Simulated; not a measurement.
Zone-centre phonons of AgF: input and output

The calculation used DFT PBE, scalar-relativistic, plane waves, PAW.

Launched with:
```bash
dft run input.yaml --threads 1 --pin off --max-ram 1228MiB --backend cpu --events-out ev --progress --plain --runs-dir out
```

Input (bare energies are in eV):
```yaml
crystal:
  lattice:
    - [0.0, 2.5116, 2.5116]
    - [2.5116, 0.0, 2.5116]
    - [2.5116, 2.5116, 0.0]
  atoms:
    - { symbol: Ag, position: [0.0, 0.0, 0.0] }
    - { symbol: F, position: [0.5, 0.5, 0.5] }
basis:
  ecutwfc: 420
kpoints:
  mp_grid: { grid: [14, 14, 14] }
hamiltonian:
  xc: pbe
scf:
  occupations: { method: fermi_dirac, width: 0.15 }
output:
  eigenvalues: true
phonons:
  method: dfpt
  eigenvectors: true
```

The end of the output:
```
--- Phonons (Γ-DFPT): 2 representative perturbations + reference, on 244 of 2744 k-points (Σ response iterations 8) ---
  k mesh reduced under 8 symmetry operations, with k and −k counted as one. Each operation leaves every solved perturbation unchanged. A smaller set is not used because it would not reduce the number of displacements ...
  ASR residual: 4.858e-5 → 0.000e0 eV/Å²; symmetrization residual: 1.766e-6 eV/Å²
  ASR residual per site (eV/Å²): 4.86e-5 2.73e-5
  Γ frequencies (cm⁻¹): 0.00 0.00 0.00 159.42 159.42 159.42
  non-analytic LO–TO correction: not included (Born effective charges unavailable; polar crystals: no LO–TO splitting at Γ)
```

It took 60 s on 1 thread of Arm Neoverse N1, on a shared host, peak memory 0.64 GiB.

The cell is the ideal cubic rocksalt prototype. In a metal, frequencies and elastic constants depend on the k mesh and the smearing, soft modes and shear constants most. A semilocal functional can close a gap that the real compound has.